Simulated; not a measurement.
Steps from a short run of molecular dynamics on a 1×1×1 supercell (3 atoms) of PtS2 (3R-MoS2 type), relaxed with r2SCAN+rVV10; forces from PBEsol, 4×4×4 mesh, Fermi-Dirac smearing of 0.086 eV, constant energy and volume (NVE), started at 1000 K. Classical nuclei, no spin polarisation; a few dozen steps show the first response, not equilibrium. The structure comes from a prototype and may be hypothetical.

Cell vectors in Å:
```
 1.7391  1.0041  5.0959
-1.7391  1.0041  5.0959
 0.0000 -2.0082  5.0959
```

Task: At 6 fs the positions in Å are
```
Pt  -0.003  -0.012  -0.042
S    0.000   0.059   6.527
S    0.019   0.017   3.718
```
What are the forces, and how far does the free energy (smearing included) lie above that of step 0, with the atoms on their sites?

Result: 0.5 meV an atom; forces in eV/Å:
```
Pt   0.043   0.051   0.013
S    0.005  -0.036  -0.035
S   -0.048  -0.015   0.022
```

Task: At 12 fs positions (Å), velocities (Å/fs) and forces (eV/Å) are
```
Pt -0.0064 -0.0247 -0.0446   -0.0005 -0.0020 -0.0004    0.1210  0.0626  0.0503
S   0.0005  0.1167  6.5480    0.0001  0.0097  0.0033    0.0024 -0.0164 -0.1261
S   0.0381  0.0336  3.7110    0.0030  0.0027 -0.0011   -0.1234 -0.0461  0.0758
```
Where are the atoms one step (3 fs) later, and what forces do they feel?

Result:
```
Pt -0.0078 -0.0308 -0.0457    0.1702  0.0553  0.0709
S   0.0007  0.1457  6.5578   -0.0020  0.0116 -0.1577
S   0.0471  0.0418  3.7078   -0.1682 -0.0669  0.0868
```
The temperature goes from 967.8 to 951.8 K.

Task: At 36 fs positions (Å), velocities (Å/fs) and forces (eV/Å) are
```
Pt -0.0147 -0.0731 -0.0519   -0.0001 -0.0020 -0.0002    0.6227  0.0761  0.1636
S   0.0004  0.3546  6.6120   -0.0002  0.0104  0.0019   -0.0777  0.1699 -0.2419
S   0.0890  0.0903  3.6912    0.0007  0.0017 -0.0005   -0.5450 -0.2460  0.0783
```
Where are the atoms one step (3 fs) later, and what forces do they feel?

Result:
```
Pt -0.0148 -0.0791 -0.0525    0.6709  0.1205  0.1605
S  -0.0002  0.3861  6.6173   -0.0890  0.1568 -0.2462
S   0.0902  0.0952  3.6896   -0.5819 -0.2773  0.0857
```
The temperature goes from 900.9 to 905.0 K.

Task: At 48 fs the positions in Å are
```
Pt  -0.013  -0.097  -0.054
S   -0.004   0.483   6.629
S    0.084   0.105   3.687
```
What are the forces, and how far does the free energy (smearing included) lie above that of step 0, with the atoms on their sites?

Result: 6.0 meV an atom; forces in eV/Å:
```
Pt   0.689   0.275   0.124
S   -0.095   0.083  -0.256
S   -0.594  -0.358   0.133
```

Task: At 96 fs the positions in Å are
```
Pt   0.014  -0.172  -0.060
S   -0.019   1.054   6.588
S   -0.069  -0.006   3.764
```
What are the forces, and how far does the free energy (smearing included) lie above that of step 0, with the atoms on their sites?

Result: -83.2 meV an atom; forces in eV/Å:
```
Pt  -1.040  -0.349   0.275
S    0.301   0.989  -0.390
S    0.739  -0.641   0.116
```

Task: At 108 fs positions (Å), velocities (Å/fs) and forces (eV/Å) are
```
Pt  0.0117 -0.1924 -0.0595   -0.0005 -0.0018  0.0002   -0.9498 -0.6690  0.7443
S  -0.0015  1.2608  6.5434    0.0018  0.0193 -0.0046    0.1236  1.2603 -0.5936
S  -0.0697 -0.0900  3.8065    0.0014 -0.0081  0.0034    0.8262 -0.5913 -0.1507
```
Where are the atoms one step (3 fs) later, and what forces do they feel?

Result:
```
Pt  0.0099 -0.1981 -0.0588   -0.8204 -0.8345  0.8920
S   0.0041  1.3204  6.5287    0.0503  1.3426 -0.7041
S  -0.0643 -0.1152  3.8166    0.7701 -0.5081 -0.1879
```
The temperature goes from 3208.4 to 3636.2 K.

The PBEsol dynamics run behind this (3 atoms in its input) took 25 s (wall time) on 4 threads of Arm Neoverse V1, with a peak memory of 0.38 GiB. Launch command: `dft run input.yaml --threads 4 --pin off --max-ram 3686MiB --backend cpu --events-out ev --progress --plain --runs-dir out`. The host was shared, so the time is rough. The program was a development build.
